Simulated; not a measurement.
An ordered 4-atom cell of Zn2TeS on the zincblende lattice (P-4m2), relaxed with r2SCAN: 13 runs in a PAW code, each a construction of maximally localised Wannier functions. The symmetry is P-4m2 (No. 115, tetragonal); conventional cell a = 4.082 Å, c = 5.724 Å, 23.85 Å³ an atom. Around S lie 4 Zn at 2.39 Å; around Zn lie 2 S at 2.39 Å and 2 Te at 2.60 Å; around Te lie 4 Zn at 2.60 Å. All values are calculated for a non-magnetic cell, which may be hypothetical.

```
CELL_PARAMETERS angstrom
4.08247 0.00000 0.00000
0.00000 4.08247 0.00000
0.00000 0.00000 5.72430
ATOMIC_POSITIONS crystal
S 0.00000 0.00000 0.00000
Zn 0.00000 0.50000 0.78134
Te 0.50000 0.50000 0.50000
Zn 0.50000 0.00000 0.21866
```

Windows count from the top of the filled bands; a dash means that no such window was set (without an outer window there is no disentanglement). Rows marked drawn have settings drawn at random (some not listed).

| functional | SCF mesh | trial orbitals | functions | mesh | window (eV) | frozen (eV) | settings | Ω total (Å²) | Ω invariant (Å²) | largest spread (Å²) | least projectability | interpolation miss of the model's filled bands (eV, to the nearest computed level) |
| --- | --- | --- | --- | --- | --- | --- | --- | --- | --- | --- | --- | --- |
| PBE | 6×6×4 | S s, S p, Te s, Te p | 8 | 4×4×4 | – | – | chosen | 18.33 | 17.44 | 2.47 | 0.73 | 0.202 |
| PBE | 6×6×4 | S s, S p, Te s, Te p | 8 | 4×4×2 | – | – | chosen | 17.12 | 16.14 | 2.31 | 0.73 | 0.333 |
| PBE | 6×6×4 | S s, S p, Te s, Te p | 8 | 6×6×4 | – | – | chosen | 19.43 | 18.63 | 2.63 | 0.73 | 0.098 |
| PBE | 6×6×4 | Zn d, S p, Te p | 16 | 4×4×4 | – | – | chosen | 18.92 | 18.09 | 2.93 | 0.74 | 0.194 |
| PBE | 6×6×4 | Zn d | 10 | 4×4×4 | – | – | chosen | 8.22 | 8.04 | 1.05 | 0.81 | 0.040 |
| r2SCAN | 6×6×4 | S s, S p, Te s, Te p | 8 | 4×4×4 | – | – | chosen | 17.94 | 17.04 | 2.42 | 0.74 | 0.172 |
| r2SCAN | 6×6×4 | Zn d, S p, Te p | 16 | 4×4×4 | – | – | chosen | 18.46 | 17.69 | 2.85 | 0.76 | 0.165 |
| HSE06 | 4×4×4 | S s, S p, Te s, Te p | 8 | 4×4×4 | – | – | chosen | 16.01 | 15.08 | 2.24 | 0.79 | – |
| HSE06 | 4×4×4 | Zn d | 10 | 4×4×4 | – | – | chosen | 6.20 | 6.14 | 0.86 | 0.81 | – |

Question: Estimate from these rows what the further settings give.
```csv
functional,SCF mesh,trial orbitals,functions,mesh,window (eV),frozen (eV),settings
PBE,6×6×4,"Zn d, S p, Te p (loose tolerance)",16,4×4×4,–,–,drawn
r2SCAN,6×6×4,"S p, Te p",6,4×4×4,–,–,chosen
PBE,6×6×4,Zn d,10,2×2×2,–,–,drawn
PBE,6×6×4,"S p, Te p",6,4×4×4,–,–,chosen
```

Answer:
```tsv
functional	SCF mesh	trial orbitals	functions	mesh	window (eV)	frozen (eV)	settings	Ω total (Å²)	Ω invariant (Å²)	largest spread (Å²)	least projectability	interpolation miss of the model's filled bands (eV, to the nearest computed level)
PBE	6×6×4	Zn d, S p, Te p (loose tolerance)	16	4×4×4	–	–	drawn	18.92	18.09	2.93	0.74	0.200
r2SCAN	6×6×4	S p, Te p	6	4×4×4	–	–	chosen	18.64	18.05	3.45	0.69	0.163
PBE	6×6×4	Zn d	10	2×2×2	–	–	drawn	6.23	6.13	0.74	0.82	0.155
PBE	6×6×4	S p, Te p	6	4×4×4	–	–	chosen	19.08	18.44	3.53	0.67	0.192
```

For S s, S p, Te s, Te p with PBE the spread goes 17.12 Å² (4×4×2), 18.33 Å² (4×4×4), 19.43 Å² (6×6×4): finite differences on a coarse mesh understate it.

No spin-orbit coupling is included; it can move band edges with weight on the heavy atoms by tenths of an eV.

Cost: 13 timed runs behind this (inputs of 4 atoms) needed 5.8 s to 2.6 min of wall time each (median 7.1 s), on 4 threads of Arm Neoverse V1. Launch command: `dft run input.yaml --threads 4 --pin off --max-ram 3686MiB --backend cpu --events-out ev --progress --plain --runs-dir out`. The hosts were shared, and the program was a development build.
